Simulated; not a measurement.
Input and command of a calculation (plane waves; scalar-relativistic PAW potentials unless the input names others):

```yaml
crystal:
  lattice:
    - [1.8079664274, -9.3936732547, 0.0]
    - [1.8079664274, 9.3936732547, 0.0]
    - [0.0, 0.0, 3.6181394592]
  atoms:
    - { symbol: Xx, position: [0.8173503686, 0.1826496314, 0.75] }
    - { symbol: "Y", position: [0.1826496314, 0.8173503686, 0.25] }
    - { symbol: Cl, position: [0.6097961572, 0.3902038428, 0.75] }
    - { symbol: Cl, position: [0.3902038428, 0.6097961572, 0.25] }
basis:
  ecutwfc: 420
kpoints:
  mp_grid: { grid: [14, 14, 14] }
hamiltonian:
  xc: pbe
scf:
  occupations: { method: gaussian, width: 0.1 }
  max_iter: 50
output:
  forces: true
  eigenvalues: true
  stress: true
```

```bash
dft run input.yaml --threads 1 --pin off --max-ram 2560MiB --backend cpu --events-out ev --progress --plain --runs-dir out
```

Problem. What is wrong with this input?

Solution. The program refuses it, because of an unknown element (crystal.atoms[0].symbol: "Y" → "Xx"). With the sound run's settings it is accepted.

Abridged log:
```
Error: YAML parse error: error: line 7 column 17: `Xx` is not an element symbol (H … Og, case-exact)
 --> <input>:7:17
  |
5 |     - [0.0, 0.0, 3.6181394592]
6 |   atoms:
7 |     - { symbol: Xx, position: [0.8173503686, 0.1826496314, 0.75] }
  |                 ^ `Xx` is not an element symbol (H … Og, case-exact)
8 |     - { symbol: "Y", position: [0.1826496314, 0.8173503686, 0.25] }
9 |     - { symbol: Cl, position: [0.6097961572, 0.3902038428, 0.75] }
  |
```